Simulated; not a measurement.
Method: DFT PBE, scalar-relativistic, plane waves, PAW. All cells share a 420 eV cutoff and Γ-centred k meshes spaced about 0.3 Å⁻¹ or finer (0.25 for metals, 2π included). No spin polarisation in the final relaxations.

All energies are static (0 K, no zero-point motion). All come from trial cells, and lower structures may exist.

Question: These unrelaxed guesses for Ga₂SeS₃ are each relaxed within their symmetry. Order them by the energy at which they end, lowest first.
A.

```
Ga Se S
1.0
    -1.94039    1.94039    8.23306
     1.94039   -1.94039    8.23306
     1.94039    1.94039   -8.23306
Ga Se S
2 1 3
Direct
  0.83234 0.83234 0.00000
  0.16766 0.16766 0.00000
  0.50000 0.50000 0.00000
  0.67099 0.67099 0.00000
  0.00000 0.00000 0.00000
  0.32901 0.32901 0.00000
```

B.

```
Ga Se S
1.0
     3.60000    0.00000    0.00000
    -1.80000    3.11769    0.00000
     0.00000    0.00000   11.55000
Ga Se S
2 1 3
Direct
  0.33333 0.66667 0.09500
  0.33333 0.66667 0.30700
  0.00000 0.00000 0.60700
  0.00000 0.00000 0.79700
  0.66667 0.33333 0.00000
  0.66667 0.33333 0.40200
```

C.

```
Ga Se S
1.0
     3.65000    0.00000    0.00000
    -1.82500    3.16099    0.00000
     0.00000    0.00000   11.20000
Ga Se S
2 1 3
Direct
  0.66667 0.33333 0.44600
  0.33333 0.66667 0.11600
  0.33333 0.66667 0.76000
  0.00000 0.00000 0.52200
  0.66667 0.33333 0.24100
  0.00000 0.00000 0.00000
```

Answer: B (ends in P3m1, 0 meV/atom), C (ends in P3m1, 135 meV/atom), A (ends in I4/mmm, 201 meV/atom).

No dispersion correction is applied, so the spacing and binding between layers, chains or molecules are poorly described (P3m1 at 27.2 Å³/atom, P3m1 at 25.9 Å³/atom), and this can change margins and order among such cells. Cells relaxed within their symmetry can be saddle points; a later kick test found a lower structure for Ga2SeS3 P3m1.

Some candidate types were left out of the draw beforehand, so a known form may be missing.

Run times: 6 of the runs behind this (PBE cell relaxation; inputs of 6 atoms) took 27 s to 5.9 min of wall time each (median 61 s), on one thread of Intel Xeon Platinum 8259CL (Skylake/Cascade Lake). Launch command: `dft run input.yaml --threads 1 --pin off --max-ram 2560MiB --backend cpu --events-out ev --progress --plain --runs-dir out`. The hosts were shared, so the times are rough. The program was a development build.
